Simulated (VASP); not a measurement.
# Settings for CoO: transport in the constant relaxation-time approximation

CoO, Fm-3m (no. 225), 2 atoms in the cell. LDA, Boltzmann transport, constant relaxation time; PAW potentials Co, O (LDA set). VASP 6.6.1.

Wanted: conductivity at 300 K within 3 %; Seebeck coefficient at 300 K within 1.5 uV/K.

POSCAR:
```
CoO
1.0
    0.0000000000      2.1315000000      2.1315000000
    2.1315000000      0.0000000000      2.1315000000
    2.1315000000      2.1315000000      0.0000000000
Co O
1 1
Direct
    0.0000000000      0.0000000000      0.0000000000
    0.5000000000      0.5000000000      0.5000000000
```

The series start from Dense mesh (KPOINTS_ELPH): 26x26x26; TRANSPORT_NEDOS and ELPH_FERMI_NEDOS together: 501; Mesh of the SCF: 15x15x15; Cutoff ENCUT (eV): 520; ELPH_NBANDS: 11 over half the electrons; ELPH_ISMEAR: -24; PREC: Accurate; KPAR: 4. Each series keeps the choices made before it, and each single choice may use up half of a tolerance.

## Dense mesh (KPOINTS_ELPH)

| Dense mesh (KPOINTS_ELPH) | Conductivity at 300 K (S/m) | Seebeck coefficient at 300 K (uV/K) | SCF iterations | Time (s) |
|---|---|---|---|---|
| 11x11x11 | 3.49e6 | 32.5 | 20 | 19 |
| 18x18x18 | 3.32e6 | 22.8 | 20 | 29 |
| 26x26x26 | 3.33e6 | 22.7 | 20 | 48 |
| 37x37x37 | 3.31e6 | 23.3 | 20 | 116 |
| 52x52x52 (reference) | 3.3e6 | 23.3 | 20 | 294 |

Chosen: 18x18x18, the loosest value from which every tighter one stays within half of the tolerance.

## TRANSPORT_NEDOS and ELPH_FERMI_NEDOS together

| TRANSPORT_NEDOS and ELPH_FERMI_NEDOS together | Conductivity at 300 K (S/m) | Seebeck coefficient at 300 K (uV/K) | SCF iterations | Time (s) |
|---|---|---|---|---|
| 51 | 3.32e6 | 22.7 | 20 | 29 |
| 201 | 3.32e6 | 22.8 | 20 | 29 |
| 501 | 3.32e6 | 22.8 | 20 | 29 |
| 2001 | 3.32e6 | 22.8 | 20 | 30 |
| 5001 (reference) | 3.32e6 | 22.8 | 20 | 37 |

Chosen: 51.

## Mesh of the SCF

| Mesh of the SCF | Conductivity at 300 K (S/m) | Seebeck coefficient at 300 K (uV/K) | SCF iterations | Time (s) |
|---|---|---|---|---|
| 6x6x6 | 3.35e6 | 22.6 | 18 | 18 |
| 9x9x9 | 3.27e6 | 23.1 | 18 | 21 |
| 15x15x15 | 3.32e6 | 22.7 | 20 | 29 |
| 20x20x20 (reference) | 3.27e6 | 23.1 | 18 | 40 |

Chosen: 20x20x20; the next looser run is off by more than half of the tolerance, so convergence isn't shown beyond this value.

## Cutoff ENCUT (eV)

| Cutoff ENCUT (eV) | Conductivity at 300 K (S/m) | Seebeck coefficient at 300 K (uV/K) | SCF iterations | Time (s) |
|---|---|---|---|---|
| 320 | 3.13e6 | 24.5 | 19 | 30 |
| 400 | 3.25e6 | 23.2 | 19 | 36 |
| 520 | 3.27e6 | 23.1 | 18 | 40 |
| 640 (reference) | 3.26e6 | 23.1 | 18 | 86 |

Chosen: 400.

## ELPH_NBANDS

| ELPH_NBANDS | Conductivity at 300 K (S/m) | Seebeck coefficient at 300 K (uV/K) | SCF iterations | Time (s) |
|---|---|---|---|---|
| 5 over half the electrons | 3.25e6 | 23.2 | 19 | 32 |
| 7 over half the electrons | 3.25e6 | 23.2 | 19 | 31 |
| 11 over half the electrons | 3.25e6 | 23.2 | 19 | 36 |
| 19 over half the electrons (reference) | 3.25e6 | 23.2 | 19 | 39 |

Chosen: 5 over half the electrons.

## ELPH_ISMEAR

| ELPH_ISMEAR | Conductivity at 300 K (S/m) | Seebeck coefficient at 300 K (uV/K) | SCF iterations | Time (s) |
|---|---|---|---|---|
| -24 | 3.25e6 | 23.2 | 19 | 32 |
| -15 | 3.25e6 | 23.2 | 19 | 32 |
| 0 | 3.16e6 | 23.3 | 19 | 30 |

Chosen: -24; no other choice that stays within half of the tolerance saves 30 % of the time.

## PREC

| PREC | Conductivity at 300 K (S/m) | Seebeck coefficient at 300 K (uV/K) | SCF iterations | Time (s) |
|---|---|---|---|---|
| Accurate | 3.25e6 | 23.2 | 19 | 32 |
| Normal | 3.25e6 | 23.2 | 19 | 14 |

Chosen: Normal, the fastest of those that stay within half of the tolerance.

## KPAR

| KPAR | Conductivity at 300 K (S/m) | Seebeck coefficient at 300 K (uV/K) | SCF iterations | Time (s) |
|---|---|---|---|---|
| 4 | 3.25e6 | 23.2 | 19 | 14 |
| 1 | 3.25e6 | 23.2 | 19 | 24 |

Chosen: 4.

## All choices together

| Input | Conductivity at 300 K (S/m) | Seebeck coefficient at 300 K (uV/K) | Time (s) |
|---|---|---|---|
| defaults, no KPOINTS_ELPH (naive) | 2.06e6 | 29.1 | 7.2 |
| chosen settings | 3.25e6 | 23.2 | 14 |
| reference settings throughout | 3.24e6 | 24.0 | 958 |

The chosen settings stay within the tolerance of the reference run, but the reference itself isn't shown to be converged in: Mesh of the SCF.

## The input

INCAR:
```
SYSTEM = CoO
PREC = Normal
ENCUT = 400
EDIFF = 1E-8
LREAL = .FALSE.
LASPH = .TRUE.
LWAVE = .FALSE.
LCHARG = .FALSE.
ALGO = Normal
NELM = 100
ISMEAR = 1
SIGMA = 0.1
GGA = CA
ISPIN = 2
MAGMOM = 2 0
LMAXMIX = 4
ELPH_MODE = TRANSPORT
ELPH_SCATTERING_APPROX = CRTA
TRANSPORT_RELAXATION_TIME = 1E-14
ELPH_ISMEAR = -24
ELPH_SELFEN_TEMPS = 150 300 450 600
ELPH_SELFEN_CARRIER_DEN = 0.0
TRANSPORT_NEDOS = 51
KPAR = 4
ELPH_FERMI_NEDOS = 51
ELPH_NBANDS = 12
```

KPOINTS:
```
Automatic mesh
0
Gamma
  20 20 20
  0 0 0
```

KPOINTS_ELPH:
```
Automatic mesh
0
Gamma
  18 18 18
  0 0 0
```

Commands:
```
cat potpaw_LDA.64/Co/POTCAR potpaw_LDA.64/O/POTCAR > POTCAR
mpirun -np 4 vasp_std > vasp.out
```

Limits: Conductivity and heat conductivity scale with the typed relaxation time, here the same at all temperatures, so the change of scattering with temperature is missing; the cell was run ferromagnetic and without a Hubbard term; such compounds are often antiferromagnetic insulators.

The chosen input took VASP 6.6.1 14 s on 4 cores (Intel Xeon Platinum 8259CL @ 2.50GHz (Skylake/Cascade Lake)), a shared host.

## An input that fails: too few bands on the transport mesh

It runs to its end, but against the unchanged starting input it is off by 63 % in the conductivity at 300 K, 29.4 uV/K in the Seebeck coefficient at 300 K.

Changes against the starting input:
```
- ELPH_NBANDS = 18
+ ELPH_NBANDS = 8
```
